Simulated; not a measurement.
Theory: DFT PBE, scalar-relativistic, plane waves, PAW. Settings: cutoff 420 eV, Γ-centred meshes spaced at most about 0.3 Å⁻¹, and about 0.25 Å⁻¹ or finer for metals (2π included), Gaussian smearing. No spin polarisation.

All energies are static (0 K, no zero-point motion).

Compare these two cells of GaAgI3, each relaxed at this level.

A.

```
CELL_PARAMETERS angstrom
-2.87902 2.87902 7.09487
2.87902 -2.87902 7.09487
2.87902 2.87902 -7.09487
ATOMIC_POSITIONS crystal
Ga 0.19482 0.19482 0.00000
Ag 0.80315 0.80315 0.00000
I 0.24773 0.74773 0.50000
I 0.74773 0.24773 0.50000
I 0.00836 0.00836 0.00000
```

B.

```
CELL_PARAMETERS angstrom
7.53244 0.00000 0.00000
-3.76622 6.52328 0.00000
0.00000 0.00000 7.79570
ATOMIC_POSITIONS crystal
Ga 0.33333 0.66667 0.50000
Ga 0.66667 0.33333 0.50000
Ag 0.00000 0.00000 0.69971
Ag 0.00000 0.00000 0.30029
I 0.36377 0.00000 0.73589
I 0.00000 0.36377 0.73589
I 0.63623 0.63623 0.73589
I 0.00000 0.63623 0.26411
I 0.36377 0.36377 0.26411
I 0.63623 0.00000 0.26411
```

Question: Which form is favoured at zero pressure, and by what margin per atom?

Answer: B is lower, by 15 meV/atom. A has space group I4mm (No. 107), 47.0 Å³/atom and no gap on its mesh; B has space group P-31m (No. 162), 38.3 Å³/atom and no gap. Counting I atoms around Ag and Ga (those within 1.25 times the shortest such distance or 1.15 times the sum of covalent radii; a plus sign parts nearer from farther groups), A has Ga 1+4, Ag 5 and B has Ga 6, Ag 3. Both come from invented guesses.

For metals, differences of a few meV/atom aren't resolved. No dispersion correction is applied, so the spacing and binding between layers, chains or molecules are poorly described (P-31m), and this can change margins and order among such cells. These runs have no spin–orbit coupling, which can matter for I. In I4mm an odd number of electrons in the primitive cell allows no gap without spin; a larger cell or a magnetic state could open one. A magnetic state wasn't ruled out in cells without spin, among them I4mm. Cells relaxed within their symmetry can be saddle points.
